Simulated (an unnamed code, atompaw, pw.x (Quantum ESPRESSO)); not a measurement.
pw.x on diamond Ga: one setting changed

Potential: PAW, atompaw 4.2.0.5, PBE; core [Ar] 3d10, reference 4s2 4p1; waves: 4s (bound): rc 2.65 bohr; 4s channel at -0.2 Ry: rc 2.02 bohr; 4p (bound): rc 2.65 bohr; 4p channel at 0.7 Ry: rc 2.65 bohr; 4d channel at 0.3 Ry: rc 2.10 bohr; local part: troulliermartins scheme with l = 3 at 0 Ry, radius 2.35 bohr; core correction: smooth core density matched at 1.85 bohr; augmentation: besselshape compensation charge, radius 2.00 bohr; PAW radius 2.65 bohr; waves and projectors: custom rrkj gramschmidtortho.

The reference run (k-mesh 8³, cutoffs 40/400 Ry, Fermi–Dirac 0.01 Ry, mixing_beta 0.4, conv_thr 1e-9, no spin) gives -0.43 GPa at 25.416 Å³/atom, where all-electron LAPW gives 0.05 GPa. This run, with its own iteration cap, changes smearing to fermi, a wrong or extreme entry chosen on purpose.

```
&control
  calculation='scf', prefix='x', pseudo_dir='./', outdir='./tmp', tstress=.true., disk_io='none'
/
&system
  ibrav=0, nat=2, ntyp=1, ecutwfc=40, ecutrho=400, nbnd=10,
  occupations='smearing', smearing='fermi', degauss=0.01
/
&electrons
  conv_thr=1e-09, mixing_beta=0.4, electron_maxstep=70
/
ATOMIC_SPECIES
Ga 1.0 Ga.UPF
CELL_PARAMETERS angstrom
  0.00000000 2.94014715 2.94014715
  2.94014715 0.00000000 2.94014715
  2.94014715 2.94014715 0.00000000
ATOMIC_POSITIONS crystal
Ga 0.0000 0.0000 0.0000
Ga 0.2500 0.2500 0.2500
K_POINTS automatic
8 8 8 0 0 0
```

```bash
pw.x < Ga.scf.in > Ga.scf.out
```

**Question.** How does the run end?

**Answer.** It stops with "set_occupations: smearing fermi unknown".

```
Error in routine  set_occupations (1):
      smearing fermi unknown
```

The run took about 0.5 s on one core of a shared host (Intel(R) Xeon(R) 6975P-C, 192 threads, 1488 GiB, load 65).

Quantum ESPRESSO was version 7.5.
